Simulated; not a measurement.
Trial structures of Nb5N: starts and ends

These are results of an electronic-structure code, DFT PBE, scalar-relativistic, plane waves, PAW, not measurements. All cells share a 420 eV cutoff and Γ-centred k meshes spaced about 0.3 Å⁻¹ or finer (0.25 for metals, 2π included). No spin polarisation in the final relaxations.

Each guess was relaxed in cell and atoms at zero pressure, within the symmetry of its start. All energies are static (0 K, no zero-point motion). Coordination counts Nb atoms around N (those within 1.25 times the shortest such distance or 1.15 times the sum of covalent radii; a plus sign parts nearer from farther groups).

```
guess                            made from  start group  V start (Å³/atom)  end group  V end (Å³/atom)  coordination at the end  gap on mesh (eV)  E over the lowest end (meV/atom)
    1  a cell proposed by chemical analogy       I4/mmm               15.0     I4/mmm             16.0                    N 2+4                 0                                 0
    2  a cell proposed by chemical analogy       P4/nmm               15.0     P4/nmm             15.7                      N 6                 0                                46
    3  a cell proposed by chemical analogy        P-3m1               15.1      P-3m1             16.2                      N 6                 0                               131
    4  a cell proposed by chemical analogy         I4/m               15.1          ?                ?                        ?                 ?                                 ?
```

Guess 4 as it starts:

```
Nb N
1.0
    -3.30000    3.30000    2.07500
     3.30000   -3.30000    2.07500
     3.30000    3.30000   -2.07500
Nb N
5 1
Direct
  0.00000 0.00000 0.00000
  0.20000 0.60000 0.80000
  0.40000 0.20000 0.60000
  0.80000 0.40000 0.20000
  0.60000 0.80000 0.40000
  0.50000 0.50000 0.00000
```

Task: Fill in the missing row: what does this guess relax into, and where does it rank?

Result: It ends in space group I4/m (No. 87), with a = 6.540 Å, c = 4.555 Å, 16.2 Å³/atom and no gap. It lies 87 meV/atom over the lowest end, above guess 2 and below guess 3. Counting Nb atoms around N, this end has N 6 and the lowest (guess 1) has N 2+4.

```
Nb N
1.0
    -3.27010    3.27010    2.27774
     3.27010   -3.27010    2.27774
     3.27010    3.27010   -2.27774
Nb N
5 1
Direct
  0.00000 0.00000 0.00000
  0.19551 0.61149 0.80701
  0.38851 0.19551 0.58402
  0.80449 0.38851 0.19299
  0.61149 0.80449 0.41598
  0.50000 0.50000 0.00000
```

Formation energies are uncorrected and refer to the elements' standard structures at the same level (N₂ as a molecule).

Task: Is the lowest end bound against the elements?

Result: Yes: its formation energy is −0.38 eV/atom. It lies below the elements, which doesn't yet make it stable against other compounds or structures.

With atoms moved at random, I4/mmm came back. Without a clear test, and held by symmetry: P4/nmm, I4/m and P-3m1. A lower structure may well exist outside this small set. Some types were kept out of the candidates beforehand, so the set may lack a known form.

Cost: 8 of the runs behind this (PBE cell relaxation; inputs of 6 to 12 atoms) took 18 s to 4.6 min of wall time each (median 81 s), on one thread of Arm Neoverse V1. Launch command: `dft run input.yaml --threads 1 --pin off --max-ram 2560MiB --backend cpu --events-out ev --progress --plain --runs-dir out`. The hosts were shared, so the times are rough. The program was a development build.
